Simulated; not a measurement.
**Kick test of a cell of MgZn3O4**

The cell was found from a structure generator's guess, not taken from experiment.

Level of theory: DFT PBE, scalar-relativistic, plane waves, PAW. Plane waves to 420 eV, a k mesh through Γ of 6×6×6 on the computed 8-atom cell and Gaussian smearing (0.02 eV); no spin polarisation.

The cell below (8 atoms, space group P-43m (No. 215)) is relaxed within its symmetry.

```cif
data_structure
_symmetry_space_group_name_H-M 'P 1'
_symmetry_Int_Tables_number 1
_cell_length_a 4.6130
_cell_length_b 4.6130
_cell_length_c 4.6130
_cell_angle_alpha 90.000
_cell_angle_beta 90.000
_cell_angle_gamma 90.000
_cell_volume 98.16
loop_
_atom_site_label
_atom_site_type_symbol
_atom_site_fract_x
_atom_site_fract_y
_atom_site_fract_z
_atom_site_occupancy
Mg1 Mg 0.50000 0.50000 0.50000 1
Zn1 Zn 0.50000 0.00000 0.00000 1
Zn2 Zn 0.00000 0.00000 0.50000 1
Zn3 Zn 0.00000 0.50000 0.00000 1
O1 O 0.25168 0.74832 0.25168 1
O2 O 0.25168 0.25168 0.74832 1
O3 O 0.74832 0.74832 0.74832 1
O4 O 0.74832 0.25168 0.25168 1
```

For the test it was strained at random (σ = 1.5 % a component), the atoms were moved at random (σ = 0.15 Å), and all was relaxed again on a coarse 4×4×4 mesh (in the run’s order of axes) with 0.10 eV smearing, with no symmetry imposed.

Q: What happens?

A: It returns, within 1 meV/atom of the unmoved cell on that mesh and with the same symmetry when read at 0.1 Å. No instability shows in this cell; modes of other wave vectors, which need another repeat, aren't tested.

Wall time of the runs with 8 atoms in the input, where recorded: PBE single point, 7 s; PBE cell relaxation (2 runs), 69 s to 4 min each. They ran on one thread of Intel Xeon at 2.5 GHz (Skylake/Cascade Lake). Launch command: `dft run input.yaml --threads 1 --pin off --max-ram 2560MiB --backend cpu --events-out ev --progress --plain --runs-dir out`. Each time covers all that its run computed. The hosts were shared, and the program was a development build.
